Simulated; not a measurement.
AgI (zincblende), relaxed with r2SCAN in a PAW code. The symmetry is F-43m (No. 216, cubic); a = 6.577 Å in the conventional setting, 35.57 Å³ an atom. Ag is surrounded by 4 I at 2.85 Å; I is surrounded by 4 Ag at 2.85 Å.

The axes x, y and z are those of this cell:
```yaml
crystal:
  lattice:
    - [0.00000, 3.28857, 3.28857]
    - [3.28857, 0.00000, 3.28857]
    - [3.28857, 3.28857, 0.00000]
  atoms:
    - { symbol: Ag, position: [0.00000, 0.00000, 0.00000] }
    - { symbol: I, position: [0.25000, 0.25000, 0.25000] }
```

Unstrained: PBE gives a direct gap of 1.341 eV at Γ. The r2SCAN gap is direct at Γ: 1.823 eV. With HSE06 the gap is 2.506 eV and direct, at Γ. Meshes: PBE 6×6×6, r2SCAN 6×6×6, HSE06 4×4×4. Strains are changes of length per length. After each strain the atoms were relaxed again with r2SCAN within the symmetry that the strain leaves, so tilts or polar shifts that break it weren't tested; points keep the names that they have in the unstrained zone. No spin polarisation and no zero-point or thermal motion.

Task: For epitaxial -1.5 % in the xy plane, how far does the free direction move, and what happens to the gap?

Result: The normal strain at zero normal stress is +2.44 %, 1.62 of the in-plane strain with the sign turned. PBE: the gap goes from 1.341 to 1.317 eV (-0.024 eV); with r2SCAN the top three valence levels at Γ, degenerate before, become 2+1 from the top over 75 meV. r2SCAN: the gap goes from 1.823 to 1.799 eV (-0.024 eV). HSE06: the gap goes from 2.506 to 2.480 eV (-0.026 eV).

Task: Estimate what uniaxial -2.5 % along x, other directions held does to the gap.

Result: PBE: the gap goes from 1.341 to 1.312 eV (-0.029 eV); with r2SCAN the top three valence levels at Γ, degenerate before, become 1+2 from the top over 42 meV. r2SCAN: the gap goes from 1.823 to 1.794 eV (-0.029 eV). HSE06: the gap goes from 2.506 to 2.472 eV (-0.034 eV). The r2SCAN energy rises by 2.3 meV an atom.

Task: Estimate what isotropic +1.0 % on every length does to the gap.

Result: PBE: the gap goes from 1.341 to 1.343 eV (+0.002 eV). r2SCAN: the gap goes from 1.823 to 1.825 eV (+0.002 eV). HSE06: the gap goes from 2.506 to 2.512 eV (+0.006 eV). The r2SCAN energy rises by 2.8 meV an atom.

Task: One strain changed the r2SCAN stress by xx +0.47, yy +0.47, zz +0.01 GPa (compression positive) and the gap by -0.052 eV (PBE), -0.050 eV (r2SCAN), -0.056 eV (HSE06). Which kind of strain was it, and roughly how large?

Result: Epitaxial -3.0 % in the xy plane, free normal strain +4.89 %. The pattern of the stress gives the kind; the size needs the stiffness, so it is an estimate.

Task: Apply epitaxial -1.0 % in the plane normal to [111], free normal strain +1.24 %. How far does the gap move, against the unstrained cell?

Result: PBE: the gap goes from 1.341 to 1.331 eV (-0.010 eV); with r2SCAN the top three valence levels at Γ, degenerate before, become 2+1 from the top over 23 meV. r2SCAN: the gap goes from 1.823 to 1.814 eV (-0.009 eV). HSE06: the gap goes from 2.506 to 2.493 eV (-0.013 eV). The r2SCAN energy rises by 0.7 meV an atom.

No spin-orbit coupling is included; it can move band edges with weight on the heavy atoms by tenths of an eV.

The meshes of the hybrids are coarse, so their gaps aren't converged to the digits shown.

The splittings at Γ are without spin-orbit coupling, which regroups them where it is of like size or larger.

Wall time of the runs with 2 atoms in the input: PBE single point (6 runs), 1 to 1.7 s each; r2SCAN single point (6 runs), 2.1 to 3.8 s each; HSE06 single point (6 runs), 18 to 23 s each. They ran on 2 threads (processor not recorded). Launch command: `dft run input.yaml --threads 2 --pin off --max-ram 2211MiB --backend cpu --events-out ev --progress --plain --runs-dir out`. This isn't a like-for-like benchmark. The program was a development build.
